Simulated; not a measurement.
## Phases of GaP at 38 GPa

Structure types of GaP are relaxed in primitive cells with their symmetry kept at 38 GPa, on PAW files; LAPW relaxes the small cells further and takes the PAW cell for the others (marked *). The enthalpy is E + pV at zero temperature, without zero-point motion. Only the types listed were tried, and differences under about 5 meV/atom are mesh noise. The real phase may be another.

All numbers are PBE results (scalar-relativistic) from the program, with Fermi–Dirac smearing of 0.1 eV, no spin polarisation. Methods: LAPW: all electrons, basis error target 0.5 meV/atom; PAW: frozen-core files, cutoff 420 eV.

k meshes: rocksalt 15×15×15, CsCl 15×15×15, zincblende 13×13×13, wurtzite 10×10×6, NiAs 12×12×7.

```
start type            ends as          a, b, c (Å)  V (Å³/atom)  H − H(lowest), LAPW (meV/atom)
  rocksalt    rocksalt, Fm-3m  4.752, 4.752, 4.752        13.42                             0.0
      CsCl        CsCl, Pm-3m  2.933, 2.933, 2.933        12.62                           166.7
zincblende  zincblende, F-43m  5.028, 5.028, 5.028        15.89                               ?
 wurtzite*   wurtzite, P6_3mc  3.530, 3.530, 5.884        15.87                           292.7
     NiAs*     NiAs, P6_3/mmc  3.286, 3.286, 5.769        13.48                               ?
```

Task: Fill in "H − H(lowest), LAPW (meV/atom)" for the row "zincblende".

Result: 286.4.

Task: Give the missing entry: row "NiAs*", column "H − H(lowest), LAPW (meV/atom)".

Result: 65.5.

Task: Split the lead of rocksalt over NiAs into energy and pV.

Result: For NiAs less rocksalt: ΔE = +49.0 meV/atom, and p·ΔV = 38 GPa × +0.0694 Å³ × 6.242 meV/(GPa·Å³) = +16.5 meV/atom, together 65.5 meV/atom. rocksalt wins on both counts.

Cost: 10 timed runs behind this (inputs of 2 to 4 atoms) needed 4.5 to 50 s of wall time each (median 23 s), on one thread of Intel Xeon 6975P-C (Granite Rapids). Launch command: `dft run input.yaml --threads 1 --pin off --max-ram 3584MiB --backend cpu --events-out ev --progress --plain --runs-dir out`. The hosts were shared with other jobs. The program was a development build.
